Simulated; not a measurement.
# MoPt2: how the settings move a single-point run

Aim: see which settings change the result for MoPt2, by how much, and at what cost.

Computed with an electronic-structure code (reference: DFT, PBE, PAW with the program's default frozen-core files, scalar-relativistic, unless a step's input says otherwise).

6 further runs of the same task are left out: 6 that didn't finish.

**1. The system as given**

Symmetry: Immm, No. 71, orthorhombic system. Conventional cell: a = 2.098 Å, b = 3.001 Å, c = 6.335 Å, α = 90.00°, β = 90.00°, γ = 90.00°. Around Mo (site symmetry mmm) lie 2 Mo at 2.10 Å and 10 Pt at 2.11 to 2.12 Å. Pt (site symmetry mm2) is surrounded by 7 Pt at 2.09 to 2.13 Å and 5 Mo at 2.11 to 2.12 Å.

Coordinates:

```
CELL_PARAMETERS angstrom
-1.04878 1.50064 3.16763
1.04878 -1.50064 3.16763
1.04878 1.50064 -3.16763
ATOMIC_POSITIONS crystal
Mo 0.00000 0.00000 0.00000
Pt 0.66465 0.66465 0.00000
Pt 0.33535 0.33535 0.00000
```

**2. Reference**

The input, input.yaml:

```yaml
crystal:
  lattice:
    - [-1.0487779982, 1.5006363999, 3.1676250197]
    - [1.0487779982, -1.5006363999, 3.1676250197]
    - [1.0487779982, 1.5006363999, -3.1676250197]
  atoms:
    - { symbol: Mo, position: [0.0, 0.0, 0.0] }
    - { symbol: Pt, position: [0.6646512449, 0.6646512449, 0.0] }
    - { symbol: Pt, position: [0.3353487551, 0.3353487551, 0.0] }
kpoints:
  mp_grid: { grid: [16, 16, 16] }
  band_path:
    path:
      - [0.0, 0.0, 0.0]
      - [0.5, 0.5, -0.5]
      - [0.277405619, 0.722594381, -0.277405619]
      - [-0.277405619, 0.277405619, 0.277405619]
      - [0.0, 0.0, 0.0]
      - [0.3061078249, -0.3061078249, 0.3061078249]
      - [0.6938921751, 0.3061078249, -0.3061078249]
      - [0.5, 0.5, -0.5]
      - [0.0, 0.0, 0.0]
    npoints: 6
scf:
  occupations: { method: fermi_dirac, width: 0.05 }
hamiltonian:
  xc: pbe
  pseudopotentials: { kind: paw }
output:
  forces: true
  stress: true
  eigenvalues: true
  efg: { contact_densities: true }
  populations: true
```

Run with:

```console
dft run input.yaml --threads 1 --pin off --max-ram 3072MiB --backend cpu --events-out ev --progress --plain --runs-dir out
```

The main lines of its log:

```text
[...]
Basis set: ecut = 420 eV, 389 PW (Γ), FFT grids on a1+a3, a2+a3, a3, exchange–correlation on 48×30×50 points (8 copies of the dense FFT grid, shifted against one another)
[...]
k-points: 621 of 4096
[...]
SCF iter   1: F=—  HF=-29949.320407 eV  |F-HF|=—  |Δ(HF+E_count)|=         —  Δρ=4.16e-1  dr2=2.37e1  ethr=1.77e-3  ⟨swp⟩=7.4  Hψ=89394  notcnv=0
preconditioner: auto → Kerker (q_TF=auto, 3.180 Å⁻¹)  [metal: Δε(μ)=0.013 eV  Ē_g=21.678 eV  σ=0.050 eV  W_gap=0.07  n_scr=10 (ndim 8)  ℏωp=47.0 eV  f_vac=0.000  D(μ)=0.74/eV (n_scr^D=6)]
SCF iter   2: F=—  HF=-29944.612458 eV  |F-HF|=—  |Δ(HF+E_count)|=    4.71e0  Δρ=2.43e-1  dr2=7.95e0  ethr=1.77e-3  ⟨swp⟩=3.4  Hψ=45000  notcnv=0  defer=256
[...]
SCF iter   7: F=—  HF=-29941.789809 eV  |F-HF|=—  |Δ(HF+E_count)|=   1.50e-5  Δρ=4.25e-5  dr2=1.82e-7  ethr=1.92e-8  ⟨swp⟩=2.1  Hψ=31129  notcnv=0  defer=281
SCF iter   8: F=-29941.789809 eV  HF=-29941.789809 eV  |F-HF|=1.11e-8  |Δ(HF+E_count)|=   1.10e-9  Δρ=9.90e-6  dr2=1.50e-8  ethr=2.00e-10  ⟨swp⟩=9.4  Hψ=91808  notcnv=0
[...]
SCF converged after 8 iterations
Free energy (F): -29941.789809 eV
[...]
E sigma→0 (E₀):  -29941.787157 eV
[...]
Fermi energy:    59.014745 eV
[...]
  P = ⅓ Tr σ = 1612.1777 GPa (16121.777 kbar)
[...]
```

It took 34 s on 1 thread of Arm Neoverse V1, shared host; peak memory 0.59 GiB.

**3. Changing settings: occupations.method gaussian, occupations.width 0.001, xc lda**

input.yaml: that of step 2 with these lines changed.

```diff
@@ -24,5 +24,5 @@
 scf:
-  occupations: { method: fermi_dirac, width: 0.05 }
+  occupations: { method: gaussian, width: 0.001 }
 hamiltonian:
-  xc: pbe
+  xc: lda
   pseudopotentials: { kind: paw }
@@ -34 +34,5 @@
   populations: true
+  write_density: true
+  write_potential: true
+  elf: true
+  volumetric_format: npy
```

Run with:

```console
dft run input.yaml --threads 1 --pin off --max-ram 3072MiB --backend cpu --events-out ev --progress --plain --runs-dir out
```

Standard output:

```text
Mo, Pt: output.efg is read without spin–orbit coupling, which moves field gradients at and beside such atoms by some per cent and up to a factor of two; PAW files take it under magnetization.noncollinear and magnetization.spin_orbit
Engine: dft
Pseudopotentials: kind: paw
Pseudopotential: Mo, paw, valence charge 14, recommended cutoff 420 eV (normal)
Pseudopotential: Pt, paw, valence charge 18, recommended cutoff 420 eV (normal)
Functional definition: SPW92
  exchange = slater_x
  correlation = pw_c
Crystal: 3 atoms, lattice volume = 19.941 Å³
Basis set: ecut = 420 eV, 389 PW (Γ)
Bands: 30, of which v1, the nominal top of the filled ones, is band 25 counted from 1 (24 counted from 0)
Symmetry: 8 space group operations
Space group: Immm (ITA 71), of the structure as read, at distance tolerance 2.7e-5 Å
k-points: 621 of 4096
Non-local potential: Mo, projectors of the file, l = 0: 3, l = 1: 2, l = 2: 2, l = 3: 1
Non-local potential: Pt, projectors of the file, l = 0: 3, l = 1: 2, l = 2: 2, l = 3: 1
PAW form: soft (Blöchl's): semilocal exchange-correlation on the pseudo side does not see the compensation charge
PAW frozen core: Mo, regenerated for the run's functional, and the local potential with it (the file was generated under x = pbe(κ = 0.804, μ = 0.2195149727645171), c = pbe(β = 0.06672455060314922))
PAW frozen core: Pt, regenerated for the run's functional, and the local potential with it (the file was generated under x = pbe(κ = 0.804, μ = 0.2195149727645171), c = pbe(β = 0.06672455060314922))
PAW one-centre angular grid: Mo, 590 points (default); XC on 64 Gauss nodes
PAW one-centre angular grid: Pt, 590 points (default); XC on 64 Gauss nodes
Initial density: superposition of atomic densities (neutral atoms: chi_scale 0, normalization atom), corrected by the library's trained network
Initial wavefunctions: pseudopotential atomic-orbital guess
Functional: x = slater, c = lda
SCF iter   1: F=—  HF=-29285.553287 eV  |F-HF|=—  |Δ(HF+E_count)|=         —  Δρ=4.19e-1  dr2=2.39e1  ethr=1.77e-3  ⟨swp⟩=8.0  Hψ=91662  notcnv=0
preconditioner: auto → none  [insulator: Δε(μ)=0.002 eV  Ē_g=21.681 eV  σ=0.001 eV  W_gap=0.57  n_scr=10 (ndim 8)  ℏωp=47.0 eV  f_vac=0.000  D(μ)=1.71/eV (n_scr^D=18)  ε∞_Penn≈5.7]
SCF iter   2: F=—  HF=-29277.444313 eV  |F-HF|=—  |Δ(HF+E_count)|=    8.11e0  Δρ=1.41e-1  dr2=2.07e0  ethr=1.77e-3  ⟨swp⟩=4.6  Hψ=56492  notcnv=0  defer=492
SCF iter   3: F=—  HF=-29277.322283 eV  |F-HF|=—  |Δ(HF+E_count)|=   1.22e-1  Δρ=4.52e-2  dr2=3.03e-1  ethr=1.77e-3  ⟨swp⟩=3.4  Hψ=40548  notcnv=0  defer=497
SCF iter   4: F=—  HF=-29277.277458 eV  |F-HF|=—  |Δ(HF+E_count)|=   4.48e-2  Δρ=1.28e-2  dr2=1.57e-2  ethr=6.05e-4  ⟨swp⟩=3.3  Hψ=35445  notcnv=0  defer=493
SCF iter   5: F=—  HF=-29277.281005 eV  |F-HF|=—  |Δ(HF+E_count)|=   3.55e-3  Δρ=1.37e-3  dr2=1.23e-4  ethr=3.14e-5  ⟨swp⟩=2.9  Hψ=36046  notcnv=0  defer=493
SCF iter   6: F=—  HF=-29277.281074 eV  |F-HF|=—  |Δ(HF+E_count)|=   6.98e-5  Δρ=2.12e-4  dr2=4.60e-6  ethr=2.46e-7  ⟨swp⟩=2.9  Hψ=37148  notcnv=0  defer=490
SCF iter   7: F=—  HF=-29277.281073 eV  |F-HF|=—  |Δ(HF+E_count)|=   9.01e-7  Δρ=3.37e-5  dr2=8.15e-8  ethr=2.00e-10  ⟨swp⟩=13.6  Hψ=157477  notcnv=0
SCF iter   8: F=-29277.281073 eV  HF=-29277.281073 eV  |F-HF|=1.21e-9  |Δ(HF+E_count)|=   2.56e-8  Δρ=4.39e-6  dr2=1.65e-9  ethr=1.63e-10  ⟨swp⟩=7.6  Hψ=123709  notcnv=0
SCF 1 converged in 8 iterations: F = -29277.281073 eV  dr2 = 1.65e-9
NSCF: frozen V_eff on 49 k-points
SCF converged after 8 iterations
Free energy (F): -29277.281073 eV
Harris-Foulkes:  -29277.281073 eV  (|F-HF|=1.21e-9)
Internal energy: -29277.281073 eV  (E = F + TS)
E sigma→0 (E₀):  -29277.281073 eV
Entropy (-TS):   -0.000001 eV (-0.000 meV/atom)
Fermi energy:    58.654616 eV
--- Per-component energies (eV) ---
  E_band       = 1177.394898
  E_kinetic    = 1963.112722
  E_local      = -979.032887  (includes V_loc(G=0)·N_el)
  E_nonlocal   = 626.258732
  E_hartree    = 640.697835
  E_xc         = -763.782013
  E_vxc        = -912.993974  (∫ρ·V_xc dr)
  E_paw        = -21491.826606  (= ΣΔE_a)
  E_vpaw       = -801.346933  (= ΣTr[D̂ρ^β])
  E_aug_tail   = 0.000339  (compensation charges beyond the density's cutoff)
  E_ewald      = -9274.109749
  E_core_change = 1.400555  (= ΣΔE_core)
  E_smearing   = -0.000001  (= −TS)
  E_closure    = 0.000000  (closes the sum)
  Σ components = -29277.281073   (vs F -29277.281073, Δ=0.00e0)
--- Forces (eV/Å), atoms counted from 1 ---
  atom   1  Mo     0.00000000     0.00000000     0.00000000
  atom   2  Pt     0.00000000    -0.00000000     0.02632542
  atom   3  Pt     0.00000000     0.00000000    -0.02632542
  max |Σ_I F_I| component: 2.78e-17 eV/Å
--- Stress (GPa, compression-positive) ---
     1555.027005       0.000000       0.000000
        0.000000    1555.965960       0.000000
        0.000000       0.000000    1556.472041
  P = ⅓ Tr σ = 1555.8217 GPa (15558.217 kbar)
--- PAW observables at the nuclei: V_zz in 10²¹ V/m², potentials from the cell's mean, atoms counted from 1 ---
  atom   1  Mo V_zz =   +18.717342   η = 0.0127   by run symmetry: allowed
            electrostatic potential = -6413.047869 V   contact ρ = 592747.871256 e/Å³
  atom   2  Pt V_zz =   -13.675987   η = 0.2886   by run symmetry: allowed
            electrostatic potential = -16169.232797 V   contact ρ = 12039269.260393 e/Å³
  atom   3  Pt V_zz =   -13.675987   η = 0.2886   by run symmetry: allowed
            electrostatic potential = -16169.232797 V   contact ρ = 12039269.260393 e/Å³
--- Band table (eV; the first three rows and the last of 621) ---
  k-point 0: bands = ["-46.2086", "-45.2060", "-5.5495", "-2.3116", "-2.2417", "0.2680", "0.4200", "0.8534", "1.7527", "19.6413", "19.9432", "24.3418", "39.3172", "40.4443", "43.5726", "45.7349", "46.1607", "47.2502", "47.7042", "50.4532", "51.1225", "52.1404", "52.5105", "52.6509", "55.8541", "55.8654", "59.3845", "62.1824", "66.4349", "67.2448"]
  k-point 1: bands = ["-46.1779", "-45.2042", "-5.5060", "-2.3814", "-2.2104", "0.3338", "0.3496", "0.8351", "1.5912", "19.6973", "19.9099", "23.9460", "39.7371", "40.9715", "43.8006", "45.5588", "46.1143", "47.1579", "47.5377", "49.8818", "51.2779", "51.4471", "52.1605", "52.4618", "55.7678", "56.8147", "59.2468", "62.5780", "67.2642", "68.2558"]
  k-point 2: bands = ["-46.0902", "-45.1987", "-5.3919", "-2.5019", "-2.1139", "-0.0120", "0.5070", "0.8881", "1.1312", "19.8547", "19.8641", "22.9179", "40.8952", "42.3855", "43.8231", "44.9106", "45.3617", "47.2501", "47.3622", "49.1749", "50.3325", "51.4704", "52.3770", "52.5833", "55.6060", "57.0829", "59.5383", "63.0212", "69.2652", "70.9808"]
  k-point 620: bands = ["-45.9671", "-45.4611", "-6.4203", "-2.6558", "-0.4676", "-0.0258", "0.6259", "0.8157", "1.9969", "19.1292", "20.0366", "24.4869", "37.4575", "38.2471", "43.4275", "44.0857", "46.7206", "48.2300", "48.8262", "49.3373", "50.1158", "50.9504", "52.0073", "52.8322", "58.2353", "62.7972", "63.5020", "64.3021", "65.3539", "66.4298"]
--- Löwdin populations: 3 sites ---
  site symbol       q [e]
     0     Mo     14.7807
     1     Pt     17.4175
     2     Pt     17.4175
  spilling = 0.007685 (of n_electrons = 50.000000)
```

It took 47 s on 1 thread of Arm Neoverse V1, shared host; peak memory 0.59 GiB.

A change of functional puts the total energy on another scale; the pressure goes from 1612.2 to 1555.8 GPa and the largest force goes from 0.00 to 0.03 eV/Å. The smearing changed too.

**4. All runs together**

| run | ending | energy change | pressure (GPa) | gap (eV) | force (eV/Å) | cycles | time |
| --- | --- | --- | --- | --- | --- | --- | --- |
| reference | converged | - | 1612.2 | 0.00 | 0.00 | 8 | 34 s |
| 1: occupations.method gaussian, occupations.width 0.001, xc lda | converged | not comparable | 1555.8 | 0.00 | 0.03 | 8 | 47 s |

Times don't compare one to one where runs were asked for different outputs or read a saved state (see the inputs); cycles may leave out searches for a lower state.

Residual by cycle in the longest SCF loop of each run; runs are numbered as in the table. The quantity is the density residual dr2, in eV.

| cycle | reference | run 1 |
| --- | --- | --- |
| 1 | 23.7 | 23.9 |
| 2 | 7.95 | 2.07 |
| 3 | 0.113 | 0.303 |
| 4 | 0.011 | 0.0157 |
| 5 | 3.1e-4 | 1.2e-4 |
| 6 | 9.6e-6 | 4.6e-6 |
| 7 | 1.8e-7 | 8.1e-8 |
| 8 | 1.5e-8 | 1.7e-9 |

What this shows: After a change of functional the difference of the totals has no physical meaning; the pressure goes from 1612.2 to 1555.8 GPa and the largest force goes from 0.00 to 0.03 eV/Å. The smearing changed too. The structure is not at rest: the sound run finds 1612 GPa, so these are no properties of the relaxed crystal. 
